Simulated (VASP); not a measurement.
Runs of VASP 6.6.1 on TlBr. All rows change the cell; the cell of one of them follows. It takes space group I4/mmm (No. 139, tetragonal). The conventional cell has a = 4.763 Å, b = 4.763 Å, c = 6.668 Å, α = 90.00°, β = 90.00°, γ = 90.00°. Tl (site symmetry 4/mmm) has 6 Br at 3.33 to 3.37 Å as nearest neighbours. Br (site symmetry 4/mmm) is surrounded by 6 Tl at 3.33 to 3.37 Å. The cell was built by a generator and needn't be a form met in nature.

| level | cell | k mesh | smearing | exchange at q = 0 | grid for exact exchange (PRECFOCK) | screening parameter | gap on the mesh (eV) | pressure (GPa) |
| --- | --- | --- | --- | --- | --- | --- | --- | --- |
| PBE | epitaxial_xy strain +0.8% | 6 × 6 × 6 | fermi-dirac 0.02 eV | - | - | - | 2.22 | 0.4 |
| r2SCAN | uniaxial_z strain -1.8% | 6 × 6 × 6 | gaussian 0.01 eV | - | - | - | 2.44 | 0.4 |
| HSE06 | epitaxial_xy strain +0.8% | 4 × 4 × 4 | gaussian 0.01 eV | truncated | Normal | 0.2079 1/A | 2.93 | (b) |
| HSE06 | hydrostatic strain +1.5% | 4 × 4 × 4 | gaussian 0.01 eV | truncated | Normal | 0.2079 1/A | 3.04 | (a) |

Alike in all rows: task single point; potentials or basis VASP PAW PBE potentials, release 64 (Tl_d, Br); no spin polarisation; cutoff (eV) 520.

Q: Estimate the missing entries.

A: (a) -0.2; (b) 0.3.

Caveats: spin-orbit coupling is left out, which as a rule narrows the gap of such compounds by several tenths of an eV; the PAW data sets were made with another functional, which shifts forces and pressure a little (some runs).

A k mesh can miss the band edges, and the runs leave out spin-orbit coupling on Br, Tl.

Wall time of the runs with 2 atoms in the input: PBE single point, 25 s; r2SCAN single point, 88 s; HSE06 single point (2 runs), 7.9 to 12 min each. They ran on one MPI rank of AMD EPYC 9R45 (Zen 5). Launch command: `mpirun -np 1 vasp_std > vasp.out`. Each time covers all that its run computed. The hosts were shared, so the times are rough.
